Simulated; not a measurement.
**NiP (zincblende structure)**

Level of theory: DFT, PBE, scalar-relativistic, collinear spin; plane waves to 420 eV with PAW datasets, Γ-centred 12×12×12 mesh, 0.05 eV Gaussian smearing. The datasets are the program's generated set soft_2.

```yaml
crystal:
  lattice:
    - [0.00000, 2.52056, 2.52056]
    - [2.52056, 0.00000, 2.52056]
    - [2.52056, 2.52056, 0.00000]
  atoms:
    - { symbol: Ni, position: [0.00000, 0.00000, 0.00000] }
    - { symbol: P, position: [0.25000, 0.25000, 0.25000] }
```

The start was a prototype's sites filled with these elements. The Crystallography Open Database lists the compound in space group Pbca, so this is a trial structure.

Magnetic state: non-magnetic, site spin moments none.

The run above is the reference. The same cell was run again with other input settings; several of them aren't fit for production, so the rows show the settings' effect and aren't properties of the material.

| keys changed | outcome | ΔE (meV/atom) | P (GPa) | gap on the mesh (eV) | cell moment (μB) | largest force component (eV/Å) | SCF iterations | rough core-seconds | new warnings |
| --- | --- | --- | --- | --- | --- | --- | --- | --- | --- |
| none (reference) | converged | 0.0 | -0.1 | metal | 0.00 | 0.000 | – | – | – |
| hamiltonian.xc: "pbe" → "revpbe" | converged | – | 2.0 | metal | 0.00 | 0.000 | 11 | 10 | – |
| basis.ecutwfc: 420 → "250 eV" | converged | 1315.6 | 0.9 | metal | 0.00 | 0.000 | 12 | 5 | cutoff below recommended |
| accuracy: "low" | converged | 0.0 | -0.1 | metal | 0.00 | 0.000 | 12 | 8 | – |
| scf.convergence.dr2_threshold: 1e-09 | converged | 0.0 | -0.1 | metal | 0.00 | 0.000 | 14 | 12 | stress scf threshold loose |

These changes also left energy (to 0.1 meV/atom), pressure, gap, moment and forces as in the reference: scf.mixing.preconditioner: "local_kerker" | basis.xc_grid: 1 | scf.convergence.dr2_threshold: 1e-05.

ΔE is the energy with the smearing extrapolated to zero. It is left out where the change alters the Hamiltonian or the spin treatment. The varied runs start from atomic densities (corrected by the program's trained start where that serves), with the default search for lower states unless a row changes it.

What happens with these changes: hamiltonian.hubbard: {"sites": [{"species": "Ni", "l": "d", "u_eff": 4.0}], "double_counting": "fll"}; scf.occupations.method: "gaussian" → "tetrahedron_uncorrected"; scf.occupations.width: 0.05 → null?

outcome converged, P (GPa) -0.5, gap on the mesh (eV) metal, cell moment (μB) 0.00, largest force component (eV/Å) 0.000, SCF iterations 18, rough core-seconds 14, new warnings band table not solved further; filled band counts differ across k points.

What happens with these changes: basis.ecutwfc: 420 → "400 eV"; crystal.symmetry: {"detect": false}?

outcome converged, ΔE (meV/atom) 0.4, P (GPa) -0.1, gap on the mesh (eV) metal, cell moment (μB) 0.00, largest force component (eV/Å) 0.000, SCF iterations 13, rough core-seconds 90, new warnings cutoff below recommended.

Changing scf.mixing.preconditioner only steers the path to self-consistency, so the energy stays within 0.5 meV/atom.

Hardware for the timed runs behind this: 2 threads of Arm Neoverse V2. The hosts were shared, and the program was a development build.
